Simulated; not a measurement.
**CaTiO3 (perovskite): a single-point run**

Wanted: a converged single-point run for CaTiO3 (perovskite), and a check of what comes out. The structure is shown as the input types it.

Method: DFT PBE, scalar-relativistic, plane waves, PAW.

2 further runs of the same task are left out: 2 that didn't finish. Runs told in other sessions of the task aren't counted.

## (1) Starting point

The structure is cubic, space group Pm-3m (No. 221). Conventional cell: a = 3.882 Å, b = 3.882 Å, c = 3.882 Å, α = 90.00°, β = 90.00°, γ = 90.00°. Ca (site symmetry m-3m) is surrounded by 12 O at 2.75 Å. Ti (site symmetry m-3m) has 6 O at 1.94 Å in its first shell of neighbours. O (site symmetry 4/mmm) has 2 Ti at 1.94 Å and 4 Ca at 2.75 Å in its first shell of neighbours.

Coordinates:

```cif
data_structure
_symmetry_space_group_name_H-M 'Pm-3m'
_symmetry_Int_Tables_number 221
_cell_length_a 3.8820
_cell_length_b 3.8820
_cell_length_c 3.8820
_cell_angle_alpha 90.000
_cell_angle_beta 90.000
_cell_angle_gamma 90.000
_cell_volume 58.50
loop_
_atom_site_label
_atom_site_type_symbol
_atom_site_symmetry_multiplicity
_atom_site_Wyckoff_symbol
_atom_site_fract_x
_atom_site_fract_y
_atom_site_fract_z
_atom_site_occupancy
Ca1 Ca 1 a 0.00000 0.00000 0.00000 1
Ti1 Ti 1 b 0.50000 0.50000 0.50000 1
O1 O 3 c 0.00000 0.50000 0.50000 1
```

## (2) The run

Input file input.yaml:

```yaml
crystal:
  lattice:
    - [3.8820290979, 0.0, 0.0]
    - [0.0, 3.8820290979, 0.0]
    - [0.0, 0.0, 3.8820290979]
  atoms:
    - { symbol: Ca, position: [0.0, 0.0, 0.0] }
    - { symbol: Ti, position: [0.5, 0.5, 0.5] }
    - { symbol: O, position: [0.0, 0.5, 0.5] }
    - { symbol: O, position: [0.5, 0.5, 0.0] }
    - { symbol: O, position: [0.5, 0.0, 0.5] }
basis:
  ecutwfc: 420
  ecutrho_ratio: 4
kpoints:
  mp_grid: { grid: [1, 1, 1] }
hamiltonian:
  xc: pbe
scf:
  occupations: { method: gaussian, width: 0.05 }
  max_iter: 75
output:
  forces: true
  stress: true
```

The run is started by

```sh
$ dft run input.yaml --threads 4 --pin off --max-ram 7168MiB --backend cpu --events-out ev --progress --plain --runs-dir out
```

Q: Will this input give a usable result? If not, why, and what should change?

This run ends as converged, with warnings (stability check not made). It gives a pressure of 51 GPa, which is large; a structure far from rest gives such values too, whatever the setting.

The suspect setting: kpoints.mp_grid.grid is [1, 1, 1]. Band dispersion is ignored when only one k-point is used.

The test: set kpoints.mp_grid.grid to [8, 8, 8].

Timing: of two timed runs behind this (inputs of 5 atoms), the shorter took 0.53 s of wall time and the longer 0.71 s, on 4 threads of Intel Xeon 6975P-C (Granite Rapids). Among them: PBE single point, 0.53 s. The hosts were shared, and the program was a development build.
